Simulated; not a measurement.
`COC(C)=O` + `[SH][Zn][SH]` → `C[S][Zn][SH]` + acetic acid  (substitution at a C–O bond)

Program: an electronic-structure code. Geometries: PBE0-D4/def2-TZVP. ΔE: electronic, gas phase. CCSD(T)/CBS adds triple-zeta CCSD(T) − MP2 to the extrapolated MP2 energy (def2 sets, frozen cores). Scalar relativity is left out up to krypton. Each species was taken in one conformer, which may not be the lowest.

| species | CCSD(T)/CBS(def2) energy (Eh) |
| --- | --- |
| `COC(C)=O` | -268.11980 |
| `[SH][Zn][SH]` | -2575.20405 |
| `C[S][Zn][SH]` | -2614.45500 |
| `CC(=O)O` | -228.87529 |

Problem. Work out ΔE.

Solution. ΔE = (-2614.45500) + (-228.87529) − (-268.11980) − (-2575.20405) = -0.00644 Eh = -16.9 kJ/mol.

Largest T1 diagnostic among the species: 0.015.

In def2-TZVPP, CCSD(T) changes the Hartree–Fock value by −6.4 kJ/mol (the triples alone add −1.0 kJ/mol) and MP2 by −12.4 kJ/mol. From BLYP to BHLYP (50 % exact exchange), in def2-TZVPP and without D4, ΔE moves by +5.0 kJ/mol.

Wall times of runs on species here: PBE0-D4/def2-TZVP vibrational analysis (4 runs), 43 s to 2.2 min each. They ran on 2 to 4 threads of Arm Neoverse V1 (where recorded). Some shared hosts; development build.
